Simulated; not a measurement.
All numbers below come from DFT PBE, scalar-relativistic, plane waves, PAW. Settings: cutoff 420 eV, Γ-centred meshes spaced at most about 0.3 Å⁻¹, and about 0.25 Å⁻¹ or finer for metals (2π included), Gaussian smearing. No spin polarisation.

All energies are static (0 K, no zero-point motion).

Question: Order these relaxed structures of Sn3F2 by energy, lowest first, with the energy over the lowest of them.
1.

```cif
data_structure
_symmetry_space_group_name_H-M 'P-3m1'
_symmetry_Int_Tables_number 164
_cell_length_a 4.7944
_cell_length_b 4.7944
_cell_length_c 5.8616
_cell_angle_alpha 90.000
_cell_angle_beta 90.000
_cell_angle_gamma 120.000
_cell_volume 116.69
loop_
_atom_site_label
_atom_site_type_symbol
_atom_site_symmetry_multiplicity
_atom_site_Wyckoff_symbol
_atom_site_fract_x
_atom_site_fract_y
_atom_site_fract_z
_atom_site_occupancy
Sn1 Sn 1 a 0.00000 0.00000 0.00000 1
Sn2 Sn 2 d 0.33333 0.66667 0.77512 1
F1 F 2 d 0.33333 0.66667 0.42142 1
```

2.

```cif
data_structure
_symmetry_space_group_name_H-M 'P4/mbm'
_symmetry_Int_Tables_number 127
_cell_length_a 8.4541
_cell_length_b 8.4541
_cell_length_c 3.1516
_cell_angle_alpha 90.000
_cell_angle_beta 90.000
_cell_angle_gamma 90.000
_cell_volume 225.25
loop_
_atom_site_label
_atom_site_type_symbol
_atom_site_symmetry_multiplicity
_atom_site_Wyckoff_symbol
_atom_site_fract_x
_atom_site_fract_y
_atom_site_fract_z
_atom_site_occupancy
Sn1 Sn 4 h 0.76476 0.26476 0.50000 1
Sn2 Sn 2 a 0.00000 0.00000 0.00000 1
F1 F 4 g 0.37642 0.87642 0.00000 1
```

Answer: 1 (0 meV/atom), 2 (95 meV/atom). Forms: cell 1 P-3m1; cell 2 P4/mbm. Counting F atoms around Sn (those within 1.25 times the shortest such distance or 1.15 times the sum of covalent radii; a plus sign parts nearer from farther groups; the shortest distance is added where it is long for a bond; a slash parts the counts of unlike sites): cell 1 has Sn 1/6+6 from 3.7 Å; cell 2 has Sn 2/4 from 3.3 Å. Both come from invented guesses.

No dispersion correction is applied, so the spacing and binding between layers, chains or molecules are poorly described (P-3m1), and this can change margins and order among such cells. Cells relaxed within their symmetry can be saddle points. Some structure types and database cells were kept out of the candidates from the start, so a known form may be missing.
